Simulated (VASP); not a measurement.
Input of a VASP 6.6.1 run:

INCAR

```
PREC = Accurate
ENCUT = 520
EDIFF = 1E-6
ISMEAR = 0
SIGMA = 0.03
LREAL = False
LASPH = True
NELM = 80
ALGO = Fast
ISIF = 2
LWAVE = False
LCHARG = True
LDIPOL = True
IDIPOL = 3
DIPOL = 0.5 0.5 0.500
GGA = PS
LVHAR = True
LVACPOTAV = True
KPAR = 4
```

KPOINTS

```
Automatic mesh
0
Gamma
  9 9 1
```

The input POSCAR:

```
LiF                                     
1.0
    2.8268432400      0.0000000000      0.0000000000
    0.0000000000      2.8268432400      0.0000000000
    0.0000000000      0.0000000000     23.9944000000
  Li              F             
     6     6
Direct
     0.0000000000000000    0.0000000000000000    0.2927905382792177
     0.5000000000000000    0.5000000000000000    0.3741631001408667
     0.0000000000000000    0.0000000000000000    0.4581806481083783
     0.5000000000000000    0.5000000000000000    0.5418193518916219
     0.0000000000000000    0.0000000000000000    0.6258368998591332
     0.5000000000000000    0.5000000000000000    0.7072094617207824
     0.5000000000000000    0.5000000000000000    0.2901381253406491
     0.0000000000000000    0.0000000000000000    0.3746728898687176
     0.5000000000000000    0.5000000000000000    0.4581556839280237
     0.0000000000000000    0.0000000000000000    0.5418443160719764
     0.5000000000000000    0.5000000000000000    0.6253271101312824
     0.0000000000000000    0.0000000000000000    0.7098618746593508
```

Potentials or basis: VASP PAW PBE potentials, release 64 (Li_sv, F).

Command:

```bash
$ cat potpaw_PBE.64/Li_sv/POTCAR potpaw_PBE.64/F/POTCAR > POTCAR
$ mpirun -np 4 vasp_std > vasp.out
```

(1) What does it give for the ionisation potential of the upper face?

(2) Predict the band gap on the k mesh.

(3) Estimate the largest force.

## Answers

(1) 7.68 eV.

(2) 6.98 eV, indirect (least direct gap 7.07 eV).

(3) 0.009 eV/Å.

Caveat: the PAW data sets were made with another functional, which shifts forces and pressure a little.

The VASP run behind this took 71 s of wall time on 4 MPI ranks of Intel Xeon Platinum 8488C (Sapphire Rapids). The host was shared, so the time is rough.
